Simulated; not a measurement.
All numbers below come from DFT PBE, scalar-relativistic, plane waves, PAW. Settings: cutoff 420 eV, Γ-centred meshes spaced at most about 0.3 Å⁻¹, and about 0.25 Å⁻¹ or finer for metals (2π included), Gaussian smearing. No spin polarisation in the final relaxations.

These are static total energies at zero pressure.

Two forms of Lu₅F were relaxed alike.

1.

```xyz
6
Lattice="5.6786 0.0000 0.0000 -2.8393 4.9178 0.0000 0.0000 0.0000 6.0050" Properties=species:S:1:pos:R:3 pbc="T T T"
Lu    0.0000    3.2786    4.5617
Lu    0.0000    3.2786    1.4433
Lu    2.8393    1.6393    1.4433
Lu    2.8393    1.6393    4.5617
Lu    0.0000    0.0000    0.0000
F     0.0000    0.0000    3.0025
```

2.

```xyz
6
Lattice="6.2270 0.0000 0.0000 -3.1135 5.3927 0.0000 0.0000 0.0000 5.8818" Properties=species:S:1:pos:R:3 pbc="T T T"
Lu   -1.5567    2.6964    2.9409
Lu    0.0000    3.5951    0.0000
Lu    3.1135    1.7976    0.0000
Lu    3.1135    0.0000    2.9409
Lu    1.5567    2.6964    2.9409
F     0.0000    0.0000    0.0000
```

Question: Which form is favoured at zero pressure, and by what margin per atom?

Answer: Cell 1 is lower, by 0.36 eV/atom. Cell 1 has space group P6/mmm (No. 191), 27.9 Å³/atom and no gap on its mesh; cell 2 has space group P6/mmm (No. 191), 32.9 Å³/atom and no gap. Counting Lu atoms around F (those within 1.25 times the shortest such distance or 1.15 times the sum of covalent radii, 1.27 where that leaves under three; a plus sign parts nearer from farther groups; the shortest distance is added where it exceeds 1.18 times the sum of covalent radii), cell 1 has F 2+12 from 3.0 Å and cell 2 has F 6+12 from 3.6 Å. The denser one is the lower, and pressure would at first widen the difference. Even the lower one lies +0.06 eV/atom against the reference forms of the elements (uncorrected), a margin that errors in the energy of the gaseous reference can exceed. In cell 1, around Lu on a site of symmetry 3m lie 1 Lu at 2.89 Å, 4 Lu at 3.12–3.28 Å, 3 Lu at 3.58 Å and 3 F at 3.63 Å; Lu on a site of symmetry 6/mmm is surrounded by 2 F at 3.00 Å and 12 Lu at 3.58 Å; around F lie 2 Lu at 3.00 Å and 12 Lu at 3.63 Å. In cell 2, Lu on a site of symmetry mmm is surrounded by 4 Lu at 3.11 Å and 4 Lu at 3.45 Å; Lu on a site of symmetry -6m2 has 9 Lu at 3.45–3.60 Å and 3 F at 3.60 Å; around F lie 6 Lu at 3.60 Å (long against covalent radii, as for large ions). Both come from invented guesses. A third cell relaxed alike, in P-62m, lies 209 meV/atom below the lower of the two.

A magnetic state wasn't ruled out in cells without spin, among them P6/mmm at 27.9 Å³/atom, P6/mmm at 32.9 Å³/atom. Cells relaxed within their symmetry can be saddle points.

Cost: 3 of the runs behind this (PBE cell relaxation; inputs of 6 atoms) needed 3.4 to 10 min of wall time each, on one thread of Arm Neoverse N1. Launch command: `dft run input.yaml --threads 1 --pin off --max-ram 2560MiB --backend cpu --events-out ev --progress --plain --runs-dir out`. The hosts were shared, so the times are rough. The program was a development build.
